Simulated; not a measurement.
The calculation used an electronic-structure code, DFT PBE, scalar-relativistic, plane waves, PAW. Settings: cutoff 420 eV, Γ-centred meshes spaced at most about 0.3 Å⁻¹ (2π included), Gaussian smearing. No spin polarisation in the final relaxations.

All energies are static (0 K, no zero-point motion). All come from trial cells, and lower structures may exist.

**Question.** Order these relaxed structures of LuCl3 by energy, lowest first, with the energy over the lowest of them.
A.

Space group Fm-3m (No. 225). a = 6.861 Å, b = 6.861 Å, c = 6.861 Å, α = 90.00°, β = 90.00°, γ = 90.00°
```
atom  site  symmetry       x       y       z
  Lu    4a      m-3m  0.0000  0.0000  0.0000
  Cl    8c      -43m  0.2500  0.7500  0.7500
  Cl    4b      m-3m  0.5000  0.0000  0.0000
```

B.

Space group Im-3m (No. 229). a = 5.819 Å, b = 5.819 Å, c = 5.819 Å, α = 90.00°, β = 90.00°, γ = 90.00°
| atom | site | symmetry | x | y | z |
| --- | --- | --- | --- | --- | --- |
| Lu | 2a | m-3m | 0.0000 | 0.0000 | 0.0000 |
| Cl | 6b | 4/mm.m | 0.5000 | 0.0000 | 0.0000 |

**Answer.** A (0 meV/atom), B (365 meV/atom). Forms: A BiF3 (D0_3) type, Fm-3m; B Im-3m. Counting Cl atoms around Lu (those within 1.25 times the shortest such distance or 1.15 times the sum of covalent radii; a plus sign parts nearer from farther groups): A has Lu 8+6; B has Lu 6.

Cells relaxed within their symmetry can be saddle points. Some types were kept out of the candidates beforehand, so the set may lack a known form.

Run times: of two of the runs behind this (PBE cell relaxation; inputs of 4 atoms), the shorter took 19 s of wall time and the longer 23 s, on one thread of Arm Neoverse V1. Launch command: `dft run input.yaml --threads 1 --pin off --max-ram 2048MiB --backend cpu --events-out ev --progress --plain --runs-dir out`. The hosts were shared with other jobs. The program was a development build.
